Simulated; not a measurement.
## Property card for Al3As

These are results of an electronic-structure code, DFT PBE, scalar-relativistic, plane waves, PAW, not measurements.

Cutoff 420 eV; k points 12×12×12 on the computed 4-atom cell (Γ-centred); Gaussian smearing, width 0.10 eV; no spin polarisation.

The structure is relaxed at this level of theory with its symmetry kept, and needn't be the ground state of this composition.

```yaml
crystal:
  lattice:
    - [0.00000, 3.29024, 3.29024]
    - [3.29024, 0.00000, 3.29024]
    - [3.29024, 3.29024, 0.00000]
  atoms:
    - { symbol: Al, position: [0.25000, 0.25000, 0.25000] }
    - { symbol: Al, position: [0.75000, 0.75000, 0.75000] }
    - { symbol: Al, position: [0.50000, 0.50000, 0.50000] }
    - { symbol: As, position: [0.00000, 0.00000, 0.00000] }
```

Formation energy from the elements' standard states (uncorrected)?

+0.177 eV/atom.

Kohn–Sham band gap?

none (metal).

Density of states at the Fermi level?

1.9 states/eV per cell.

Orbital (Löwdin) character within 0.5 eV of the Fermi level?

Al 3p 50 %, As 4p 22 %, Al 3s 21 %, unprojected 4 %.

Bader charge by site (e)?

Al (2 in the cell) 0.53, Al (1 in the cell) 0.02, As (1 in the cell) -1.07.

Another cell of Al3As relaxed alike, in Pmmn, lies 85 meV/atom lower, so this cell isn't the stable form at this level.

The cell was found from a structure generator's guess, not taken from experiment. Löwdin shares on free-atom orbitals overweight diffuse shells.

Wall times, where recorded: PBE single point (4 atoms), 37 s; PBE cell relaxation (2 runs, 4 to 8 atoms), 19 s to 5.5 min each. They ran on one thread of Arm Neoverse V2. Launch command: `dft run input.yaml --threads 1 --pin off --max-ram 2560MiB --backend cpu --events-out ev --progress --plain --runs-dir out`. This isn't a like-for-like benchmark. The hosts were shared with other jobs. The program was a development build.
